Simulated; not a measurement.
The guess for Ti3BiO3 was proposed by analogy with related compounds (P-6m2, No. 187). Its size is a guess.

```
Ti Bi O
1.0
     6.30000    0.00000    0.00000
    -3.15000    5.45596    0.00000
     0.00000    0.00000    2.80000
Ti Bi O
3 1 3
Direct
  0.60000 0.80000 0.50000
  0.20000 0.80000 0.50000
  0.20000 0.40000 0.50000
  0.00000 0.00000 0.00000
  0.50000 0.00000 0.00000
  0.00000 0.50000 0.00000
  0.50000 0.50000 0.00000
```

The calculation used DFT PBE, scalar-relativistic, plane waves, PAW. Cutoff 420 eV, Gaussian smearing, Γ-centred meshes. Cell and atoms relax first on a coarse mesh, the cell is then made exact in the group found at 0.06 to 0.08 Å, and last on a converged mesh; the steps can't lower the symmetry of their start. Collinear spin, starting moments Ti 1.0 (×3) μB; the moments died out early, so the last step has no spin.

A guess keeps its type if space group and coordination stay and the shape of the cell changes little (axis ratios within about 15 %, angles within 6°); the volume may change.

Question: Does it keep its structure type, or change into something else?

Answer: It keeps its type. The symmetry stays P-6m2 (No. 187). The volume per atom grows by 35.1 %, from 13.7 to 18.6 Å³. The shortest distance goes from 2.18 Å (Ti–O) to 2.07 Å (Ti–O). The ratio c/a of the conventional cell changes by a factor of 0.88. Counting neighbours within 15 % of an atom's shortest distance, the start has Bi 8, O 4, Ti 4 and the end Bi 8, O 4, Ti 4.

The last run used a 6×6×12 mesh (in the run's order of axes) for its 7-atom cell and Gaussian smearing of 0.10 eV. These runs have no spin–orbit coupling, which can matter for Bi. An odd number of electrons in the primitive cell allows no gap without spin; a larger cell or a magnetic state could open one. A later test with randomly moved atoms came back to the same energy, though modes that don't fit the test's cell weren't probed.

Time and hardware: 3 of the runs behind this (PBE cell relaxation; inputs of 7 atoms) took 40 to 72 s of wall time each, on one thread of Intel Xeon 6975P-C (Granite Rapids). Launch command: `dft run input.yaml --threads 1 --pin off --max-ram 2560MiB --backend cpu --events-out ev --progress --plain --runs-dir out`. The hosts were shared, so the times are rough. The program was a development build.
